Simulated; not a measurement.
Mg3ZnS4: stable or not

The structure comes from a generated guess, relaxed at this level; another structure or a mixture of phases may lie lower.

Method: DFT PBE, scalar-relativistic, plane waves, PAW. Settings of the last relaxation (8-atom cell): 420 eV, 4×4×4 k points, Gaussian smearing of 0.02 eV, no spin polarisation.

```cif
data_structure
_symmetry_space_group_name_H-M 'P-43m'
_symmetry_Int_Tables_number 215
_cell_length_a 5.6349
_cell_length_b 5.6349
_cell_length_c 5.6349
_cell_angle_alpha 90.000
_cell_angle_beta 90.000
_cell_angle_gamma 90.000
_cell_volume 178.92
loop_
_atom_site_label
_atom_site_type_symbol
_atom_site_symmetry_multiplicity
_atom_site_Wyckoff_symbol
_atom_site_fract_x
_atom_site_fract_y
_atom_site_fract_z
_atom_site_occupancy
Mg1 Mg 3 c 0.50000 0.00000 0.50000 1
Zn1 Zn 1 a 0.00000 0.00000 0.00000 1
S1 S 4 e 0.24410 0.75590 0.75590 1
```

Formation energies are uncorrected and refer to the elements' standard structures at the same level.

Question: These tests were run: energy against the elements; random kick, then relaxation without symmetry; phonons at Γ. What do they show?

Answer:

```tsv
test	result
energy against the elements	−1.269 eV/atom
random kick, then relaxation without symmetry	returns
phonons at Γ	lowest optical mode 106 cm⁻¹
```

It fails none of these tests. Whether a mixture of other phases lies lower isn't tested here. Phonons away from Γ weren't computed.

The reference form of S is held partly by dispersion forces, which this level lacks. The kick test ran on a coarse mesh. The run for the phonons used a 4×4×4 k mesh.

Wall times, where recorded: PBE single point (8 atoms), 3.8 s; PBE cell relaxation (2 runs, 8 atoms), 15 to 19 s each; PBE phonon run, 2.4 min. They ran on one thread of Intel Xeon 6975P-C (Granite Rapids). Launch command: `dft run input.yaml --threads 1 --pin off --max-ram 2560MiB --backend cpu --events-out ev --progress --plain --runs-dir out`. This isn't a like-for-like benchmark. The hosts were shared with other jobs. The program was a development build.
